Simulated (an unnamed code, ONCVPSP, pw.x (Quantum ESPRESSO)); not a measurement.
gallium: does the ONCV potential hold in the solid?

| Quantity | Value |
| --- | --- |
| Element | gallium (Ga) |
| Generator | ONCVPSP 4.0.1.1 (patched build) |
| Type | optimised norm-conserving Vanderbilt (ONCV) |
| Functional | PBEsol |
| Relativity | scalar-relativistic |
| Frozen core | [Ar] |
| Valence charge | 13 |
| Reference configuration | 3d10 4s2 4p1 |
| Partial waves | 4s: rc 2.00 bohr, ncon 4, nbas 7, qcut 3.8 1/bohr, 3 projectors, debl 3 Ha; 4p: rc 2.05 bohr, ncon 4, nbas 8, qcut 4.3 1/bohr, 2 projectors, debl 3.7 Ha; 3d: rc 1.40 bohr, ncon 3, nbas 7, qcut 11.9 1/bohr, 2 projectors, debl 3.5 Ha |
| Local potential | polynomial inside 1.25 bohr (lpopt 5, dvloc0 0 Ha) |
| Core correction | Teter function, fcfact 5.5, rcfact 1.6 |

Atomic tests: cutoffs needed: 55 Ha and 61 Ha (the cutoffs (Ha) at which the residual kinetic energy of the hardest occupied pseudo-wave falls to 1 and 0.1 mHa per electron); ghost test: no bound ghost flagged; GHOST(+) flagged for p at 179.9 eV, s at 180.7 eV; configuration tests: 1 of 4 tests not solved or not reliable.

Crystal test: bcc Ga in pw.x 7.5, no spin, 14³ k-points, Fermi–Dirac smearing 0.01 Ry, cutoffs 145/580 Ry. The reference is all-electron LAPW (unnamed code) with the same functional, mesh and smearing; V0 and B0 come from Birch–Murnaghan fits to the pressures at five volumes. Errors are pseudo minus all-electron; Δ is the rms difference of the E(V) curves that follow from these fits, minima aligned, over ±6 % about the mean V0. Mesh and smearing are coarse, so the numbers serve the comparison and aren't converged zero-temperature values; the lattice is a test structure that the element need not adopt.

```csv
V (Å³/atom),P all-electron (GPa),P pseudo (GPa)
17.214,2.71,2.72
17.667,0.93,0.94
18.120,-0.58,-0.58
18.573,-1.88,-1.88
19.026,-2.99,-2.99
```

All-electron: a0 = 3.298 Å (V0 = 17.94 Å³/atom), B0 = 59.1 GPa.

Pseudopotential: mean pressure error (GPa): +0.01; a0 (Å): 3.298; a0 error (%): +0.00; B0 error (%): +0.1; Δ (meV/atom): 0.0. Atomic configuration tests: 1 of 4 tests not solved or not reliable.

Question: At the middle volume, how do free energy and pressure move when the wave cutoff is lowered (ecutrho kept at four times it)?

Answer:

| cutoff (Ry) | shift of F (meV/atom) | shift of P (GPa) |
| --- | --- | --- |
| 65 | +48290.1 | -1448.87 |
| 87 | +5962.4 | -346.88 |
| 116 | +91.0 | -11.46 |

The run at the middle volume (104 k-points, 8 iterations) took about 64 s on one core of a shared host (Neoverse-V2, 96 threads, 742 GiB, load 26).
